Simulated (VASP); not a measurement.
Wanted: the native input for a VASP 6.6.1 run.

```
Task                   : work function
Functional             : PBE
Potentials or basis    : VASP PAW PBE potentials, release 64 (Na_pv, F)
Cutoff                 : 520 eV
k mesh                 : 8 × 8 × 1
Occupations            : gaussian, width 0.03 eV
Spin                   : no spin polarisation
Dipole correction      : yes
Further INCAR settings : ALGO = Normal; EDIFF = 1e-06
```

The structure of NaF lies in POSCAR:

```
NaF                                     
1.0
    3.2739044000      0.0000000000      0.0000000000
    0.0000000000      3.2739044000      0.0000000000
    0.0000000000      0.0000000000     20.9450000000
  Na              F             
     4     4
Direct
     0.0000000000000000    0.0000000000000000    0.3310028328613114
     0.5000000000000000    0.5000000000000000    0.4433160563626886
     0.0000000000000000    0.0000000000000000    0.5566839436373114
     0.5000000000000000    0.5000000000000000    0.6689971671386885
     0.5000000000000000    0.5000000000000000    0.3298382909992235
     0.0000000000000000    0.0000000000000000    0.4434932460798178
     0.5000000000000000    0.5000000000000000    0.5565067539201822
     0.0000000000000000    0.0000000000000000    0.6701617090007763
```

The cell was built by a generator and needn't be a form met in nature.

One way to write it, as run:

INCAR

```
SYSTEM = NaF
PREC = Accurate
ENCUT = 520
EDIFF = 1E-6
ISMEAR = 0
SIGMA = 0.03
LREAL = .False.
LASPH = .True.
NELM = 60
ALGO = Normal
ISIF = 2
LWAVE = .False.
LCHARG = .True.
LDIPOL = .True.
IDIPOL = 3
DIPOL = 0.5 0.5 0.500
GGA = PE
LVHAR = .True.
LVACPOTAV = .True.
KPAR = 2
```

KPOINTS

```
regular mesh
0
Gamma
  8 8 1
  0 0 0
```

Potentials or basis: VASP PAW PBE potentials, release 64 (Na_pv, F).

Command:

```sh
$ cat potpaw_PBE.64/Na_pv/POTCAR potpaw_PBE.64/F/POTCAR > POTCAR
$ mpirun -np 2 vasp_std > vasp.out
```

Results of the run:

```json
{"Largest force": "0.005 eV/Å", "Band gap on the k mesh": "5.67 eV, direct", "Ionisation potential of the upper face": "6.80 eV"}
```

It took 97 s on 2 MPI ranks on Intel(R) Xeon(R) Platinum 8488C (Sapphire Rapids) (shared host), peak memory 0.31 GiB a rank.
